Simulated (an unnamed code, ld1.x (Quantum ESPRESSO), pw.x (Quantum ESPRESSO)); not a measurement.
**Be (Z = 4): does the PAW potential hold in the solid?**

- Element: Be (Z = 4)
- Generator: ld1.x (Quantum ESPRESSO) 7.5
- Type: PAW
- Functional: PBEsol
- Relativity: scalar-relativistic
- Frozen core: [He]
- Valence charge: 2
- Reference configuration: 2s2 2p0
- Partial waves: 2s (bound): rcut 1.45, rcutus 2.00 bohr; 2s channel at 3.45 Ry: rcut 1.45, rcutus 2.00 bohr; 2p (bound, empty): rcut 3.95, rcutus 4.40 bohr; 2p channel at 0.9 Ry: rcut 3.95, rcutus 4.40 bohr; 3d channel at 0.15 Ry: rcut 3.30, rcutus 3.90 bohr
- Local potential: all-electron potential smoothed inside 2.20 bohr (lloc = -2)
- Core correction: none
- Augmentation charge: PSQ, inside the norm-conserving radii

Atomic tests: cutoffs needed: 6 Ry and 8 Ry (the cutoffs (Ry, on a coarse ladder) from which the occupation-weighted sum of valence levels, in a spherical-Bessel basis at the reference potential, stays within 10 and 1 mRy of its value at 400 Ry); ghost test: no extra level below or beside the all-electron valence levels (s, p, d, f tested) (spherical-Bessel basis up to 400 Ry, 20 bohr box); largest excitation error: -4.1 meV (all-electron minus pseudo) for 2s0 2p2, out of 5 test configurations.

Crystal test: bcc Be in pw.x 7.5, no spin, 18³ k-points, Fermi–Dirac smearing 0.01 Ry, cutoffs 40/320 Ry. The lattice is a test structure that the element need not adopt, and mesh and smearing are coarse.

pw.x input:

```
&control
  calculation='scf', prefix='x', pseudo_dir='./', outdir='./tmp', tstress=.true., disk_io='none'
/
&system
  ibrav=0, nat=1, ntyp=1, ecutwfc=40, ecutrho=320, nbnd=8,
  occupations='smearing', smearing='fd', degauss=0.01
/
&electrons
  conv_thr=1e-09, mixing_beta=0.4, electron_maxstep=70
/
ATOMIC_SPECIES
Be 1.0 Be.UPF
CELL_PARAMETERS angstrom
  -1.24649686 1.24649686 1.24649686
  1.24649686 -1.24649686 1.24649686
  1.24649686 1.24649686 -1.24649686
ATOMIC_POSITIONS crystal
Be 0.0000 0.0000 0.0000
K_POINTS automatic
18 18 18 0 0 0
```

```bash
pw.x < Be.scf.in > Be.scf.out
```

Q: How does the run end?

A: Failed (cdiaghg: S matrix not positive definite). The largest radius (4.40 bohr) exceeds half the bond length (2.04 bohr), so the spheres overlap, which is one possible source of error among others. The log shows:

```
Message from routine setup:
     using ibrav=0 with symmetry is DISCOURAGED, use correct ibrav instead
     lattice parameter (alat)  =       4.0799  a.u.
     unit-cell volume          =      52.2793 (a.u.)^3
     number of electrons       =         2.00
     number of Kohn-Sham states=            8
     kinetic-energy cutoff     =      40.0000  Ry
     charge density cutoff     =     320.0000  Ry
     scf convergence threshold =      1.0E-09
     Exchange-correlation= SLA  PW   PSX  PSC
     number of k points=   195  Fermi-Dirac smearing, width (Ry)=  0.0100
     iteration #  1     ecut=    40.00 Ry     beta= 0.40
     Error in routine cdiaghg (31):
     S matrix not positive definite
```
